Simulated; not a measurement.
**LaRuO3, perovskite type: relaxing cell and atoms**

Aim: in LaRuO3, perovskite type, a borrowed structure type, volume estimated, relax cell and atoms, then read levels, charges and fields where it ends.

All numbers below are computed with an electronic-structure code (DFT, r2SCAN, collinear spin, plane waves, PAW).

## Step 1: The system as given

Symmetry: Pm-3m, No. 221, cubic system. The conventional cell has a = 4.083 Å, b = 4.083 Å, c = 4.083 Å, α = 90.00°, β = 90.00°, γ = 90.00°. Ru (site symmetry m-3m) has 6 O at 2.04 Å as nearest neighbours. Around O (site symmetry 4/mmm) lie 2 Ru at 2.04 Å and 4 La at 2.89 Å. La (site symmetry m-3m) is surrounded by 12 O at 2.89 Å.

Coordinates:

```cif
data_structure
_symmetry_space_group_name_H-M 'P 1'
_symmetry_Int_Tables_number 1
_cell_length_a 4.0835
_cell_length_b 4.0835
_cell_length_c 4.0835
_cell_angle_alpha 90.000
_cell_angle_beta 90.000
_cell_angle_gamma 90.000
_cell_volume 68.09
loop_
_atom_site_label
_atom_site_type_symbol
_atom_site_fract_x
_atom_site_fract_y
_atom_site_fract_z
_atom_site_occupancy
Ru1 Ru 0.00000 0.00000 0.00000 1
O1 O 0.50000 0.00000 0.00000 1
O2 O 0.00000 0.50000 0.00000 1
O3 O 0.00000 0.00000 0.50000 1
La1 La 0.50000 0.50000 0.50000 1
```

It starts from an earlier solution of the starting cell (checkpoint.read).

## Step 2: Relaxing

input.yaml

```yaml
crystal:
  lattice:
    - [4.08346383, 0.0, 0.0]
    - [0.0, 4.08346383, 0.0]
    - [0.0, 0.0, 4.08346383]
  atoms:
    - { symbol: Ru, position: [0.0, 0.0, 0.0], spin: 5.0 }
    - { symbol: O, position: [0.5, 0.0, 0.0] }
    - { symbol: O, position: [0.0, 0.5, 0.0] }
    - { symbol: O, position: [0.0, 0.0, 0.5] }
    - { symbol: La, position: [0.5, 0.5, 0.5] }
kpoints:
  mp_grid: { grid: [6, 6, 6], shift: [0, 0, 0] }
magnetization:
  spin_polarized: true
scf:
  occupations: { method: fermi_dirac }
  lower_state_search: "off"
hamiltonian:
  pseudopotentials: { kind: paw }
  xc: r2scan
basis:
  ecutwfc: 500
  fft_grid_basis: typed
relax:
  max_steps: 80
  cell: { p_target: 0.0 }
output:
  forces: true
  stress: true
  eigenvalues: true
  bader: true
  populations: true
  elf: true
  write_potential: true
  volumetric_format: npy
  dos:
    e_range: [-12, 8]
    de: 0.05
    projected: { site_lists: { La: [La], O: [O], Ru: [Ru] } }
  write_density: true
checkpoint:
  read: saved_state
```

Started as:

```
$ dft run input.yaml --threads 2 --pin off --max-ram 4096MiB --backend cpu --events-out ev --progress --plain --runs-dir out
```

Standard output, shortened:

```text
Warning: RAYON_NUM_THREADS=2 ignored (pool sized by the plan → 2); use --threads N
La: projections on atomic orbitals take those of the free atom [Kr 4d10] 4f0 5s2 5p6 5d1 6s2, of charge +0.00 (hamiltonian.pseudopotentials.projection_atoms); the dataset's partial waves leave at most 1.9e-5 of an orbital's norm unspanned inside its sphere
[...]
Pseudopotentials: kind: paw
Pseudopotential: Ru, paw, valence charge 16, recommended cutoff 500 eV (meta_gga), Ru.paw
Pseudopotential: O, paw, valence charge 6, recommended cutoff 500 eV (meta_gga), O.paw
Pseudopotential: La, paw, valence charge 11, recommended cutoff 500 eV (meta_gga), La.paw
Functional definition: r2SCAN
[...]
scf.n_extra_bands: the run solves 35 bands and not the automatic 30, as the state that it takes up was solved on those
Crystal: 5 atoms, lattice volume = 68.090 Å³
Basis set: ecut = 500 eV, 1743 PW (Γ), exchange–correlation on 120×120×120 points (64 copies of the dense FFT grid, shifted against one another)
Bands: 35, of which v1, the nominal top of the filled ones, is band 23 counted from 1 (22 counted from 0)
Symmetry: 48 space group operations
Space group: Pm-3m (ITA 221), of the structure as read, at distance tolerance 4.1e-5 Å
Magnetic group: BNS 221.92 (UNI 1594), of the structure as read, at distance tolerance 4.1e-5 Å
k-points: 20 of 216
[...]
Starting moments: Σ|m| = 5 μB on 1 of 5 sites; this step starts from the density that it was given
[...]
SCF iter   1: F=-13864.196446 eV  HF=-13863.877566 eV  |F-HF|=3.19e-1  |Δ(HF+E_count)|=         —  Δρ=1.27e-2 (↑1.27e-2 ↓7.95e-3)  dr2=1.89e-2  dr2_τ=3.98e-2  dr2_m=6.64e-3  M=1.090 μB ∫|m|=1.180 μB  β_m=0.30  ethr=4.21e-5  ⟨swp⟩=2.0  Hψ=7314  notcnv=0
[...]
spin=Collinear: Kerker preconditioning applied to the charge; magnetization (m = ρ↑ − ρ↓) channel mixes plain (no charge-response kernel on spin).
[...]
spin-set hold released at iteration 9 (site moments contracting): the magnetisation degrees of freedom join the quasi-Newton model from the next iteration; the mixer history was flushed
[...]
relax step   1: F+E_penalty+E_count = -13864.21391714 eV  Δ(F+E_penalty+E_count) = +0.000e0 eV  max|allowed force component| = 7.547e-30 eV/Å  Δτ_max = 0.0000 Å  P = -15.215 GPa  Ω = 68.090 Å³  (17 SCF iters, dr2 threshold 1.00e-7 eV, accepted)
[...]
relax step   2: F+E_penalty+E_count = -13864.50830646 eV  Δ(F+E_penalty+E_count) = -2.944e-1 eV  max|allowed force component| = 9.900e-30 eV/Å  Δτ_max = 0.0000 Å  P = +4.875 GPa  Ω = 60.699 Å³  energy of the carried Pulay correction = +4.192e-3 eV  (10 SCF iters, dr2 threshold 5.00e-7 eV, accepted)
[...]
spin=Collinear: Kerker preconditioning applied to the charge; magnetization (m = ρ↑ − ρ↓) channel mixes plain (no charge-response kernel on spin).
SCF iter   2: F=-13864.525662 eV  HF=-13864.527376 eV  |F-HF|=1.71e-3  |Δ(HF+E_count)|=   3.93e-2  Δρ=1.40e-3 (↑1.40e-3 ↓8.68e-4)  dr2=2.91e-3  dr2_τ=7.49e-5  dr2_m=1.50e-4  M=0.905 μB ∫|m|=0.952 μB  β_m=1.20  ethr=1.37e-5  ⟨swp⟩=2.0  Hψ=2644  notcnv=0  κ⁻¹=1.0e0(r=1)
```

## Step 3: The log goes on

The log, continued:

```text
SCF iter   3: F=-13864.527071 eV  HF=-13864.527266 eV  |F-HF|=1.94e-4  |Δ(HF+E_count)|=   1.10e-4  Δρ=6.01e-4 (↑5.51e-4 ↓6.01e-4)  dr2=7.74e-4  dr2_τ=2.42e-5  dr2_m=1.59e-5  M=0.916 μB ∫|m|=0.967 μB  β_m=1.20  ethr=6.46e-6  ⟨swp⟩=1.6  Hψ=1720  notcnv=0  κ⁻¹=1.0e-1(r=2)
SCF iter   4: F=-13864.527337 eV  HF=-13864.527335 eV  |F-HF|=2.65e-6  |Δ(HF+E_count)|=   6.92e-5  Δρ=3.63e-4 (↑3.53e-4 ↓3.63e-4)  dr2=2.83e-4  dr2_τ=5.35e-6  dr2_m=2.70e-7  M=0.922 μB ∫|m|=0.974 μB  β_m=1.20  ethr=1.72e-6  ⟨swp⟩=1.5  Hψ=1615  notcnv=0  κ⁻¹=5.4e-3(r=3)
SCF iter   5: F=-13864.527428 eV  HF=-13864.527426 eV  |F-HF|=1.96e-6  |Δ(HF+E_count)|=   9.09e-5  Δρ=1.68e-4 (↑1.50e-4 ↓1.68e-4)  dr2=5.07e-5  dr2_τ=8.04e-7  dr2_m=9.70e-7  M=0.925 μB ∫|m|=0.979 μB  β_m=1.20  ethr=6.29e-7  ⟨swp⟩=2.1  Hψ=2251  notcnv=0  κ⁻¹=2.0e-3(r=4)
SCF iter   6: F=-13864.527442 eV  HF=-13864.527439 eV  |F-HF|=2.20e-6  |Δ(HF+E_count)|=   1.37e-5  Δρ=7.13e-5 (↑6.63e-5 ↓7.13e-5)  dr2=5.54e-6  dr2_τ=2.37e-7  dr2_m=1.28e-7  M=0.927 μB ∫|m|=0.982 μB  β_m=1.20  ethr=1.13e-7  ⟨swp⟩=2.1  Hψ=2092  notcnv=0  κ⁻¹=2.9e-4(r=5)
SCF iter   7: F=-13864.527442 eV  HF=-13864.527441 eV  |F-HF|=1.35e-6  |Δ(HF+E_count)|=   1.59e-6  Δρ=4.06e-5 (↑4.06e-5 ↓4.01e-5)  dr2=1.61e-6  dr2_τ=9.30e-8  dr2_m=1.96e-8  M=0.928 μB ∫|m|=0.983 μB  β_m=1.20  ethr=1.23e-8  ⟨swp⟩=2.6  Hψ=2207  notcnv=0  κ⁻¹=5.9e-5(r=6)
iter 8 did not close the SCF: its close was put off for a magnetic moment that had not settled (scf_convergence_deferred on its scf_iter line)
SCF iter   8: F=-13864.527443 eV  HF=-13864.527442 eV  |F-HF|=4.02e-7  |Δ(HF+E_count)|=   1.10e-6  Δρ=2.21e-5 (↑2.15e-5 ↓2.21e-5)  dr2=4.61e-7  dr2_τ=2.77e-8  dr2_m=4.99e-9  M=0.928 μB ∫|m|=0.983 μB  β_m=1.20  ethr=1.11e-9  ⟨swp⟩=8.6  Hψ=8298  notcnv=0  κ⁻¹=1.6e-5(r=7)
SCF iter   9: F=-13864.527443 eV  HF=-13864.527443 eV  |F-HF|=9.00e-8  |Δ(HF+E_count)|=   3.97e-7  Δρ=1.05e-5 (↑9.91e-6 ↓1.05e-5)  dr2=1.01e-7  dr2_τ=4.94e-9  dr2_m=6.92e-10  M=0.928 μB ∫|m|=0.983 μB  ethr=1.02e-9  ⟨swp⟩=5.8  Hψ=7843  notcnv=0
SCF 3 converged in 9 iterations: F = -13864.527443 eV  dr2 = 1.01e-7
relax step   3: F+E_penalty+E_count = -13864.52744264 eV  Δ(F+E_penalty+E_count) = -1.914e-2 eV  max|allowed force component| = 3.898e-30 eV/Å  Δτ_max = 0.0000 Å  P = -0.813 GPa  Ω = 62.341 Å³  energy of the carried Pulay correction = +3.219e-3 eV  (9 SCF iters, dr2 threshold 5.00e-7 eV, accepted)
Crystal: 5 atoms, lattice volume = 62.101 Å³
iter 1 solved again at ethr=3.45e-7 eV; its pass at ethr=3.10e-3 eV (dr2=1.55e-4 eV) is discarded
SCF iter   1: F=-13864.528090 eV  HF=-13864.527400 eV  |F-HF|=6.90e-4  |Δ(HF+E_count)|=         —  Δρ=4.32e-4 (↑4.32e-4 ↓2.57e-4)  dr2=1.34e-4  dr2_τ=1.63e-4  dr2_m=4.83e-5  M=0.930 μB ∫|m|=0.985 μB  β_m=1.20  ethr=3.45e-7  ⟨swp⟩=2.0  Hψ=6668  notcnv=0
preconditioner: auto → Kerker (q_TF=auto, 2.586 Å⁻¹)  [metal: Δε(μ)=0.006 eV  Ē_g=12.182 eV  σ=0.100 eV  W_gap=0.02  n_scr=18 (ndim 8)  ℏωp=27.9 eV  f_vac=0.000  D(μ)=2.25/eV (n_scr^D=18)]
spin=Collinear: Kerker preconditioning applied to the charge; magnetization (m = ρ↑ − ρ↓) channel mixes plain (no charge-response kernel on spin).
SCF iter   2: F=-13864.528184 eV  HF=-13864.528217 eV  |F-HF|=3.29e-5  |Δ(HF+E_count)|=   8.16e-4  Δρ=2.00e-4 (↑2.00e-4 ↓1.24e-4)  dr2=5.87e-5  dr2_τ=1.52e-6  dr2_m=2.49e-6  M=0.926 μB ∫|m|=0.981 μB  β_m=1.20  ethr=2.99e-7  ⟨swp⟩=2.0  Hψ=2304  notcnv=0  κ⁻¹=1.0e0(r=1)
SCF iter   3: F=-13864.528211 eV  HF=-13864.528215 eV  |F-HF|=3.62e-6  |Δ(HF+E_count)|=   1.72e-6  Δρ=8.99e-5 (↑8.34e-5 ↓8.99e-5)  dr2=1.62e-5  dr2_τ=5.05e-7  dr2_m=2.44e-7  M=0.925 μB ∫|m|=0.979 μB  β_m=1.20  ethr=1.30e-7  ⟨swp⟩=1.6  Hψ=1579  notcnv=0  κ⁻¹=9.5e-2(r=2)
SCF iter   4: F=-13864.528217 eV  HF=-13864.528217 eV  |F-HF|=1.23e-7  |Δ(HF+E_count)|=   1.79e-6  Δρ=5.44e-5 (↑5.23e-5 ↓5.44e-5)  dr2=5.60e-6  dr2_τ=1.19e-7  dr2_m=6.43e-9  M=0.924 μB ∫|m|=0.978 μB  β_m=1.20  ethr=3.59e-8  ⟨swp⟩=1.5  Hψ=1458  notcnv=0  κ⁻¹=5.0e-3(r=3)
SCF iter   5: F=-13864.528219 eV  HF=-13864.528218 eV  |F-HF|=2.64e-8  |Δ(HF+E_count)|=   1.87e-6  Δρ=2.41e-5 (↑2.16e-5 ↓2.41e-5)  dr2=9.65e-7  dr2_τ=1.68e-8  dr2_m=2.01e-8  M=0.923 μB ∫|m|=0.977 μB  β_m=1.20  ethr=1.25e-8  ⟨swp⟩=2.1  Hψ=2263  notcnv=0  κ⁻¹=1.8e-3(r=4)
SCF iter   6: F=-13864.528219 eV  HF=-13864.528219 eV  |F-HF|=4.92e-8  |Δ(HF+E_count)|=   2.38e-7  Δρ=9.76e-6 (↑9.03e-6 ↓9.76e-6)  dr2=1.01e-7  dr2_τ=4.59e-9  dr2_m=2.39e-9  M=0.923 μB ∫|m|=0.977 μB  ethr=1.11e-9  ⟨swp⟩=8.8  Hψ=8466  notcnv=0
SCF 4 converged in 6 iterations: F = -13864.528219 eV  dr2 = 1.01e-7
relax step   4: F+E_penalty+E_count = -13864.52821877 eV  Δ(F+E_penalty+E_count) = -7.761e-4 eV  max|allowed force component| = 2.301e-30 eV/Å  Δτ_max = 0.0000 Å  P = -0.032 GPa  Ω = 62.101 Å³  energy of the carried Pulay correction = +3.360e-3 eV  (6 SCF iters, dr2 threshold 5.00e-7 eV, accepted)
Initial wavefunctions: pseudopotential atomic-orbital guess (no wavefunctions were taken with the density)
iter 1 solved again at ethr=5.55e-8 eV; its pass at ethr=3.10e-3 eV (dr2=2.50e-5 eV) is discarded
SCF iter   1: F=-13864.524393 eV  HF=-13864.524378 eV  |F-HF|=1.44e-5  |Δ(HF+E_count)|=         —  Δρ=1.57e-4 (↑1.57e-4 ↓1.56e-4)  dr2=5.87e-6  dr2_τ=8.59e-6  dr2_m=8.98e-8  M=0.923 μB ∫|m|=0.977 μB  β_m=1.20  ethr=5.55e-8  ⟨swp⟩=3.0  Hψ=9337  notcnv=0
preconditioner: auto → Kerker (q_TF=auto, 2.586 Å⁻¹)  [metal: Δε(μ)=0.011 eV  Ē_g=12.177 eV  σ=0.100 eV  W_gap=0.03  n_scr=18 (ndim 8)  ℏωp=27.9 eV  f_vac=0.000  D(μ)=2.26/eV (n_scr^D=18)]
spin=Collinear: Kerker preconditioning applied to the charge; magnetization (m = ρ↑ − ρ↓) channel mixes plain (no charge-response kernel on spin).
SCF iter   2: F=-13864.524391 eV  HF=-13864.524385 eV  |F-HF|=6.12e-6  |Δ(HF+E_count)|=   6.32e-6  Δρ=1.11e-4 (↑1.11e-4 ↓1.11e-4)  dr2=3.04e-6  dr2_τ=9.40e-7  dr2_m=2.71e-9  M=0.923 μB ∫|m|=0.977 μB  β_m=1.20  ethr=1.30e-8  ⟨swp⟩=2.0  Hψ=2371  notcnv=0  κ⁻¹=1.0e0(r=1)
SCF iter   3: F=-13864.524392 eV  HF=-13864.524390 eV  |F-HF|=1.54e-6  |Δ(HF+E_count)|=   5.30e-6  Δρ=5.54e-5 (↑5.54e-5 ↓5.52e-5)  dr2=7.86e-7  dr2_τ=2.38e-7  dr2_m=1.24e-9  M=0.923 μB ∫|m|=0.977 μB  β_m=1.20  ethr=6.76e-9  ⟨swp⟩=1.0  Hψ=1400  notcnv=0  κ⁻¹=1.3e-1(r=2)
SCF iter   4: F=-13864.524392 eV  HF=-13864.524392 eV  |F-HF|=1.52e-8  |Δ(HF+E_count)|=   1.64e-6  Δρ=3.74e-6 (↑3.74e-6 ↓3.72e-6)  dr2=3.32e-8  dr2_τ=8.62e-10  dr2_m=2.21e-10  M=0.923 μB ∫|m|=0.977 μB  β_m=1.20  ethr=1.75e-9  ⟨swp⟩=2.0  Hψ=1998  notcnv=0  κ⁻¹=3.0e-3(r=3)
SCF iter   5: F=-13864.524392 eV  HF=-13864.524392 eV  |F-HF|=1.13e-9  |Δ(HF+E_count)|=   4.13e-9  Δρ=1.58e-6 (↑1.52e-6 ↓1.58e-6)  dr2=6.99e-9  dr2_τ=1.55e-10  dr2_m=9.27e-11  M=0.923 μB ∫|m|=0.977 μB  β_m=1.20  ethr=7.38e-11  ⟨swp⟩=2.6  Hψ=2214  notcnv=0  κ⁻¹=1.1e-3(r=4)
SCF iter   6: F=-13864.524392 eV  HF=-13864.524392 eV  |F-HF|=7.39e-10  |Δ(HF+E_count)|=   1.76e-9  Δρ=1.02e-6 (↑8.97e-7 ↓1.02e-6)  dr2=1.75e-9  dr2_τ=4.53e-11  dr2_m=1.88e-11  M=0.923 μB ∫|m|=0.977 μB  β_m=1.20  ethr=1.55e-11  ⟨swp⟩=2.5  Hψ=2010  notcnv=0  κ⁻¹=4.3e-5(r=5)
SCF iter   7: F=-13864.524392 eV  HF=-13864.524392 eV  |F-HF|=1.35e-10  |Δ(HF+E_count)|=  8.42e-10  Δρ=5.38e-7 (↑5.38e-7 ↓5.27e-7)  dr2=6.07e-10  dr2_τ=1.02e-11  dr2_m=3.83e-12  M=0.923 μB ∫|m|=0.977 μB  β_m=1.20  ethr=3.89e-12  ⟨swp⟩=1.7  Hψ=1766  notcnv=0  κ⁻¹=2.3e-5(r=6)
SCF iter   8: F=-13864.524392 eV  HF=-13864.524392 eV  |F-HF|=4.18e-11  |Δ(HF+E_count)|=  1.84e-10  Δρ=1.99e-7 (↑1.78e-7 ↓1.99e-7)  dr2=3.77e-11  dr2_τ=2.88e-12  dr2_m=3.06e-12  M=0.923 μB ∫|m|=0.977 μB  ethr=1.00e-12  ⟨swp⟩=4.0  Hψ=6279  notcnv=0
SCF 5 converged in 8 iterations: F = -13864.524392 eV  dr2 = 3.77e-11
relax step   5: F+E_penalty+E_count = -13864.52439173 eV  Δ(F+E_penalty+E_count) = +3.827e-3 eV  max|allowed force component| = 2.327e-30 eV/Å  Δτ_max = 0.0000 Å  P = -0.007 GPa  Ω = 62.101 Å³  stress off target by 6.99e-3 GPa  SCF on the basis re-selected at this cell (its energy is not comparable with the rows above)  (8 SCF iters)
basis re-selected at this cell: Δ(F+E_penalty+E_count) = +3.827e-3 eV, ΔP = +0.025 GPa vs the last step (what re-selecting the basis moved, of the pressure what is left beyond the Pulay correction that the steps carried, after the strain that the cell walked since its last selection, with what the two solves' SCF thresholds leave and, on support functions, any second-order correction that the steps lacked; it is no measure of the basis error at this ecutwfc). This SCF's stress stands 6.99e-3 GPa from its target on what of the cell is left free (relax.cell.stress_tol is 5.00e-2 GPa) and its largest allowed force component is 2.33e-30 eV/Å (relax.f_tol is 1.00e-2 eV/Å): within both
SCF converged after 8 iterations
Stability not checked: this state was not tested for a lower state beside it, because the mixer in use, unlike msr1, does not test its closes by its own steps (another_mixer; see scf.mixing.algorithm and scf.lower_state_search)
Magnetization: 0.9230 μB (22.9615 up, 22.0385 down)
Absolute magnetization: 0.9783 μB (∫|ρ↑−ρ↓|, with the PAW one-centre terms)
Spin contamination: 0.0071 ħ² per cell (⟨S²⟩ above its minimum at these occupations)
Per-site moments (μB) at R_I (Å): [(0.5531968549546558, 0.8167562522877002), (0.06370788754120713, 0.8167562522877002), (0.0637078875412068, 0.8167562522877002), (0.06370788754120717, 0.8167562522877002), (-0.006289614006607203, 1.155067769138287)]
Free energy (F): -13864.524392 eV
Harris-Foulkes:  -13864.524392 eV  (|F-HF|=4.18e-11)
Internal energy: -13864.449785 eV  (E = F + TS)
E sigma→0 (E₀):  -13864.487088 eV
Entropy (-TS):   -0.074607 eV (-14.921 meV/atom)
Fermi energy:    15.498528 eV
--- Per-component energies (eV) ---
  E_band       = -136.508234
  E_kinetic    = 1233.866159
  E_local      = -3113.438153  (includes V_loc(G=0)·N_el)
  E_nonlocal   = 584.872535
  E_hartree    = 1129.169541
  E_xc         = -536.134933
  E_vxc        = -741.553312  (∫ρ·V_xc dr)
  E_paw        = -9398.697198  (= ΣΔE_a)
  E_vpaw       = -404.536850  (= ΣTr[D̂ρ^β])
  E_aug_tail   = 0.003461  (compensation charges beyond the density's cutoff)
  E_vtau       = 45.938806  (kinetic-family band-sum trace: ∫τ·v_τ [+ j·A + Jᵃ·Aᵃ] dr)
  E_ewald      = -3763.752930
  E_core_change = -0.338266  (= ΣΔE_core)
  E_smearing   = -0.074607  (= −TS)
  E_closure    = -0.000000  (closes the sum)
  Σ components = -13864.524392   (vs F -13864.524392, Δ=0.00e0)
--- Forces (eV/Å), atoms counted from 1 ---
  atom   1  Ru     0.00000000    -0.00000000    -0.00000000
  atom   2  O      0.00000000    -0.00000000    -0.00000000
  atom   3  O     -0.00000000     0.00000000    -0.00000000
  atom   4  O      0.00000000     0.00000000    -0.00000000
  atom   5  La     0.00000000     0.00000000    -0.00000000
  max |Σ_I F_I| component: 4.14e-30 eV/Å
--- Stress (GPa, compression-positive) ---
       -0.006993       0.000000      -0.000000
        0.000000      -0.006993      -0.000000
       -0.000000      -0.000000      -0.006993
  P = ⅓ Tr σ = -0.0070 GPa (-0.070 kbar)
--- Band table (eV; the first three rows and the last of 40) ---
  k-point 0 ↑: bands = ["-60.6208", "-29.9290", "-29.9290", "-29.9290", "-19.1514", "-6.0403", "-5.2707", "-5.2707", "-2.2503", "-2.2503", "-2.2503", "9.5230", "9.5230", "9.5230", "10.8074", "10.8074", "10.8074", "11.8651", "11.8651", "11.8651", "12.2321", "12.2321", "12.2321", "15.7536", "15.7536", "16.2881", "16.2881", "17.3008", "17.4620", "17.4620", "17.4620", "17.6103", "17.6103", "17.6103", "19.4842"]
  k-point 1 ↑: bands = ["-60.6207", "-29.9351", "-29.9287", "-29.9287", "-19.1381", "-6.0878", "-5.2617", "-5.2433", "-2.2311", "-2.2311", "-2.0831", "8.9378", "9.4394", "9.4394", "10.2477", "10.2477", "10.5435", "11.0411", "11.6072", "11.6072", "12.2586", "13.1635", "13.1635", "15.7715", "16.5120", "16.6834", "16.9381", "17.3208", "17.4463", "17.4463", "17.5712", "17.5718", "17.5718", "17.6834", "19.3736"]
  k-point 2 ↑: bands = ["-60.6206", "-29.9471", "-29.9281", "-29.9281", "-19.1114", "-6.2789", "-5.2437", "-5.0315", "-2.1922", "-2.1922", "-1.7881", "7.7307", "9.2687", "9.2687", "9.5816", "9.5816", "10.0982", "10.1954", "11.4385", "11.4385", "12.3128", "14.2870", "14.2870", "15.7807", "16.9357", "17.1995", "17.3685", "17.4168", "17.4168", "17.5352", "17.5352", "18.0922", "18.1726", "18.2564", "19.1461"]
  k-point 19 ↓: bands = ["-59.9873", "-29.2613", "-29.2613", "-29.2613", "-19.0226", "-4.7693", "-4.7693", "-4.7693", "-2.6800", "-2.6800", "-2.6800", "7.2252", "7.2252", "7.2329", "8.6517", "8.6517", "8.6517", "12.2542", "12.2542", "12.2542", "16.3308", "16.3308", "16.3308", "17.3006", "17.3006", "17.3006", "17.3771", "17.5711", "17.5711", "17.5711", "18.0892", "18.0892", "18.0892", "20.6256", "20.6256"]
--- Relaxed structure (4 steps of the walk, 4 accepted, 1 SCFs on fresh bases) ---
  F+E_penalty+E_count = -13864.52439173 eV   max|allowed force component| = 2.327e-30 eV/Å   (the final SCF, on the basis selected at the relaxed cell)
  cell:  # Å, volume = 62.1006 Å³
    - [3.960030314122183, -1.6049416203226908e-35, 2.5679065925163142e-33]
    - [-1.6049416203226908e-35, 3.960030314122183, 0.0]
    - [1.79753461476142e-33, 0.0, 3.960030314122183]
  atoms:
    - { symbol: Ru, position: [-1.2282323959335404e-36, 4.175990146094323e-37, 4.175990146061257e-37] }
    - { symbol: O, position: [0.5, 1.7195253542616487e-37, 2.9477577501702985e-37] }
    - { symbol: O, position: [-9.825859167460282e-37, 0.5, 2.9477577501706134e-37] }
    - { symbol: O, position: [1.2282323956809905e-37, 4.175990146007191e-37, 0.5] }
    - { symbol: La, position: [0.5, 0.5, 0.5] }
--- Löwdin populations: 5 sites ---
  site symbol       q [e]    m [muB]
     0     Ru     14.8821     0.6792
     1      O      6.6804     0.0785
     2      O      6.6804     0.0785
     3      O      6.6804     0.0785
     4     La      9.9299     0.0024
  spilling = 0.003262 (of n_electrons = 45.000000)
--- Bader charges: 5 sites ---
  site symbol  charge [e]  shift [e]    m [muB]
     0     Ru      1.5800     0.0015     0.7120
     1      O     -1.2330     0.0005     0.0715
     2      O     -1.2330     0.0005     0.0715
     3      O     -1.2330     0.0005     0.0715
     4     La      2.1189     0.0000    -0.0036
  estimated error of the sums over rays = 7.1e-4 e
```

It took 57 s on 2 threads of Intel Xeon Platinum 8375C at 2.90GHz (Ice Lake), shared host; peak memory 0.63 GiB.

Step by step:

```
step  energy from step 1 (eV/cell)  largest force component (eV/Å)  pressure (GPa)  volume (Å³)
   1                        0.0000                          0.0000          -15.21        68.09
   2                       -0.2944                          0.0000            4.88        60.70
   3                       -0.3135                          0.0000           -0.81        62.34
   4                       -0.3143                          0.0000           -0.03        62.10
   5                       -0.3105                          0.0000           -0.01        62.10
```

Step 1 is the start. Step 5 repeats the geometry before on a plane-wave basis chosen anew for that cell, so the energy can jump there without any move; the table keeps such jumps.

| input's cell | before | after | change |
| --- | --- | --- | --- |
| a (Å) | 4.083 | 3.960 | -3.0 % |
| b (Å) | 4.083 | 3.960 | -3.0 % |
| c (Å) | 4.083 | 3.960 | -3.0 % |
| volume (Å³/atom) | 13.62 | 12.42 | -8.8 % |

## Step 4: Total and projected density of states

States per cell by energy window, from dos.tsv and pdos.tsv (tetrahedra; eV from the Fermi level):

```
from    to  total    up  down  La d   La f   O p  Ru d
-8.0  -7.0   3.40  1.80  1.60  0.13   0.01  2.17  0.88
-7.0  -6.0   5.19  2.57  2.62  0.38   0.03  3.51  1.07
-6.0  -5.0   2.11  0.95  1.16  0.12   0.02  1.61  0.26
-5.0  -4.0   4.69  2.46  2.23  0.20   0.06  4.07  0.20
-4.0  -3.0   1.50  0.59  0.91  0.05   0.03  1.37  0.03
-3.0  -2.0   0.47  0.41  0.05  0.01   0.01  0.09  0.35
-2.0  -1.0   1.58  1.02  0.57  0.06   0.03  0.37  1.11
-1.0   0.0   3.01  1.55  1.46  0.14   0.07  0.75  1.99
 0.0   1.0   1.18  0.19  1.00  0.08   0.06  0.21  0.78
 1.0   2.0  12.51  6.32  6.19  0.42  10.99  0.21  0.69
 2.0   3.0   4.06  1.98  2.08  0.52   2.42  0.36  0.59
```

[end of part 1 of 2]
